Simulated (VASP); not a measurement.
# KBr: excitons by G0W0 and the Bethe-Salpeter equation

KBr, Fm-3m (no. 225), 2 atoms in the cell.

| Spin-orbit coupling | First bright excitation (eV) | Direct quasiparticle gap on the mesh (eV) | Direct Kohn-Sham gap on the mesh (eV) | Time (s) |
|---|---|---|---|---|
| no | 5.46 | 6.62 | 4.43 | 92 |
| yes | 5.29 | 6.47 | 4.27 | 383 |

Limits: The 4×4×4 mesh is coarse for a spectrum: peaks stand apart that a denser mesh merges, and ε at zero frequency comes out too high; bands, mesh and cutoff of the G0W0 step are small, so absolute energies aren't converged; row 1: the pairs hold 4 valence and 4 conduction bands, and what lies beyond is missing from ε; the run without spin-orbit coupling holds singlets alone, the other one triplet-like states too; the excitation given is the first strong one; on so coarse a mesh the pull between electron and hole comes out too strong, so excitations lie too far below the gap; row 2: the pairs hold 8 valence and 8 conduction bands, and what lies beyond is missing from ε.

## Input of the first row

INCAR.step1:
```
PREC = Accurate
ENCUT = 250
ISMEAR = 0
SIGMA = 0.02
EDIFF = 1E-8
LASPH = T
KPAR = 4
LWAVE = T
LCHARG = F
```

INCAR.step2:
```
PREC = Accurate
ENCUT = 250
ISMEAR = 0
SIGMA = 0.02
EDIFF = 1E-7
LASPH = T
KPAR = 4
LWAVE = T
LCHARG = F
ALGO = Exact
NELM = 1
LOPTICS = T
ISTART = 1
NBANDS = 40
NEDOS = 2000
```

INCAR.step3:
```
PREC = Accurate
ENCUT = 250
ISMEAR = 0
SIGMA = 0.02
LASPH = T
KPAR = 4
LWAVE = T
LCHARG = F
ALGO = EVGW0
NELMGW = 1
ISTART = 1
NBANDS = 40
ENCUTGW = 100
NOMEGA = 96
OMEGAMAX = 20
NBANDSGW = 24
PRECFOCK = Fast
```

INCAR.step4:
```
PREC = Accurate
ENCUT = 250
ISMEAR = 0
SIGMA = 0.02
LASPH = T
KPAR = 4
LWAVE = F
LCHARG = F
ALGO = BSE
NBANDS = 40
NBANDSO = 4
NBANDSV = 4
IBSE = 2
NBSEEIG = 4
ENCUTGW = 100
PRECFOCK = Fast
ANTIRES = 0
OMEGAMAX = 25
CSHIFT = 0.15
NOMEGA = 1000
ISTART = 1
```

KPOINTS:
```
k-points
0
Gamma
  4 4 4
```

POSCAR:
```
KBr
1.0
    0.0000000000      3.3000000000      3.3000000000
    3.3000000000      0.0000000000      3.3000000000
    3.3000000000      3.3000000000      0.0000000000
Br K
1 1
Direct
    0.5000000000      0.5000000000      0.5000000000
    0.0000000000      0.0000000000      0.0000000000
```

Commands (each step's output is kept before the next begins):
```
cat potpaw_PBE.64/Br_GW/POTCAR potpaw_PBE.64/K_sv_GW/POTCAR > POTCAR
cp INCAR.step1 INCAR
mpirun -np 4 vasp_std > vasp.out
cp INCAR.step2 INCAR
mpirun -np 4 vasp_std > vasp.out
cp INCAR.step3 INCAR
mpirun -np 4 vasp_std > vasp.out
cp INCAR.step4 INCAR
mpirun -np 4 vasp_std > vasp.out
```

VASP 6.6.1 took 92 s on 4 cores (AMD EPYC 7571), a shared host.
